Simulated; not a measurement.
# Convergence notes, G0W0 on MgSe (NiAs type)

MgSe, NiAs type, relaxed with r2SCAN; one-shot G0W0 without spin-orbit coupling. All values are calculated for a non-magnetic cell, which may be hypothetical.

```
Mg Se
1.0
     3.84604    0.00000    0.00000
    -1.92302    3.33077    0.00000
     0.00000    0.00000    6.41603
Mg Se
2 2
Cartesian
  0.0000 0.0000 0.0000
  0.0000 0.0000 3.2080
  0.0000 2.2205 1.6040
  1.9230 1.1103 4.8120
```

Gaps are read over the mesh points alone. G0W0 here is at a finite number of bands, screening cutoff and k mesh, not at the basis limit.
```
 start  potentials      frequency model   mesh  empty bands  screening cutoff (eV)  Kohn-Sham gap (eV)  G0W0 gap (eV)       rough cost
   PBE         PAW  contour deformation  6×6×2          133                     80                2.38           3.44  70 core-seconds
   PBE         PAW  contour deformation  6×6×2          309                    140                2.38           3.62   6 core-minutes
   PBE         PAW  contour deformation  6×6×2          567                    210                2.38           3.68  24 core-minutes
 HSE06         PAW  contour deformation  6×6×2          309                    140                3.35           4.03  11 core-minutes
   LDA         PAW  contour deformation  6×6×2          309                    140                2.15           3.52   5 core-minutes
r2SCAN         PAW  contour deformation  6×6×2          309                    140                3.13           3.93   5 core-minutes
   PBE         PAW     Godby-Needs pole  6×6×2          309                    140                2.38           3.57   5 core-minutes
   PBE         PAW  contour deformation  6×6×4          133                     80                2.38           3.45   3 core-minutes
```

G0W0 moves the gap on the mesh from 2.38 eV (PBE) to 3.68 eV (direct at Γ). Renormalisation factors Z lie between 0.75 and 0.80.

Raising bands and cutoff together moves the gap by +0.18 eV (80 to 140 eV), then +0.06 eV (140 to 210 eV); the last step is still large, so the basis limit isn't reached. Starting from HSE06 (3.35 eV against PBE's 2.38 eV) gives 4.03 eV, +0.41 eV from G0W0@PBE at the same screening cutoff. Starting from LDA (2.15 eV against PBE's 2.38 eV) gives 3.52 eV, -0.10 eV from G0W0@PBE at the same screening cutoff. Starting from r2SCAN (3.13 eV against PBE's 2.38 eV) gives 3.93 eV, +0.31 eV from G0W0@PBE at the same screening cutoff. The Godby-Needs plasmon pole differs from contour deformation by -0.05 eV. A 6×6×4 mesh in place of 6×6×2 changes the opening over PBE by +0.01 eV (the gap on the mesh by +0.01 eV). r2SCAN runs take a wave cutoff of 500 eV.

Hardware for the timed runs behind this: 2 threads of Intel Xeon Platinum 8488C (Sapphire Rapids). The hosts were shared with other jobs. The program was a development build.
